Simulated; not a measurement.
# A free layer of SiGe

One table from this session's results is given with a row withheld; the runs are named, their logs left out.

Program: an electronic-structure code. Level of theory: DFT PBE+D3(BJ), scalar-relativistic, plane waves, PAW. These are calculated values, not measurements.

1 further run of the same task is left out (set aside as unsound or not needed).

## The starting structure

The structure is trigonal, space group P3m1 (No. 156). The conventional cell has a = 3.921 Å, b = 3.921 Å, c = 28.000 Å, α = 90.00°, β = 90.00°, γ = 120.00°. Si (site symmetry 3m) has 3 Ge at 2.34 Å as nearest neighbours. Ge (site symmetry 3m) has 3 Si at 2.34 Å as nearest neighbours.

Coordinates:

```cif
data_structure
_symmetry_space_group_name_H-M 'P 1'
_symmetry_Int_Tables_number 1
_cell_length_a 3.9206
_cell_length_b 3.9206
_cell_length_c 28.0000
_cell_angle_alpha 90.000
_cell_angle_beta 90.000
_cell_angle_gamma 120.000
_cell_volume 372.72
loop_
_atom_site_label
_atom_site_type_symbol
_atom_site_fract_x
_atom_site_fract_y
_atom_site_fract_z
_atom_site_occupancy
Si1 Si 0.33333 0.66667 0.51050 1
Ge1 Ge 0.66667 0.33333 0.48950 1
```

The sheet was relaxed beforehand at this level: -4929.9616 eV a cell, work function 4.58 eV (top face), 4.48 eV (bottom face), gap on the mesh 7 meV, too small against the smearing to count.

Set-up of the first run:

The sheet is isolated along c: the input cuts the Coulomb interaction between periodic copies.

The input, input.yaml:

```yaml
crystal:
  lattice:
    - [3.9205603917, 0.0, 0.0]
    - [-1.9602801958, 3.3953048963, 0.0]
    - [0.0, 0.0, 28.0]
  atoms:
    - { symbol: Si, position: [0.3333333333, 0.6666666667, 0.5105039466] }
    - { symbol: Ge, position: [0.6666666667, 0.3333333333, 0.4894960534] }
  periodic: [true, true, false]
basis:
  ecutwfc: 420
kpoints:
  mp_grid: { grid: [12, 12, 1] }
  band_path:
    path:
      - [0, 0, 0]
      - [0.5, 0, 0]
      - [0.333333333333, 0.333333333333, 0]
      - [0, 0, 0]
    npoints: 16
hamiltonian:
  xc: pbe
  dispersion: d3bj
scf:
  occupations: { method: gaussian, width: 0.1 }
output:
  forces: true
  stress: true
  eigenvalues: true
  populations: true
  dos: { projected: true, de: 0.02, nscf_kmesh: { grid: [24, 24, 1] } }
  bader: true
```

Steps of the session up to this table: Electronic structure of the layer; Biaxial strain: +2 %; -2 % Biaxial strain; Biaxial strain: +4 %; Biaxial strain: -4 %; +7 % Biaxial strain.

One table of the session follows, with a row left open; its other results are not shown here.

It belongs to the step «The sheet under biaxial strain». 

```
strain (%)  energy (meV/cell)  thickness (Å)
        -4              113.9          0.694
        -2               27.7          0.638
         0                0.0          0.588
        +2               25.6          0.555
        +4                  ?              ?
        +7              270.9          0.512
```

**Question.** Estimate the row for strain (%) = +4.

Worked estimate for «energy (meV/cell)». A straight line through the neighbours (2, 25.6) and (7, 270.9) gives 25.6 + (270.9 − 25.6) × (4 − 2) / (7 − 2) = 123.7; a parabola fitted to 3 rows on both sides gives 92.6.

**Answer.** energy (meV/cell): 97.9; thickness (Å): 0.536. In «energy (meV/cell)» the line misses by +25.8 and the parabola by -5.3.

Caveats from the session: Warnings in the runs' records: stress scf threshold loose, band edges overlap.

Cost: 8 of the runs behind this (inputs of 2 atoms) took 30 to 66 s of wall time each (median 37 s), on one thread (processor not recorded). Among them: PBE+D3(BJ) relaxation (5 runs), 30 to 42 s each; PBE+D3(BJ) single point, 62 s; PBE+D3(BJ) cell relaxation, 66 s. The times give a sense of scale, and aren't a controlled comparison. The program was a development build.
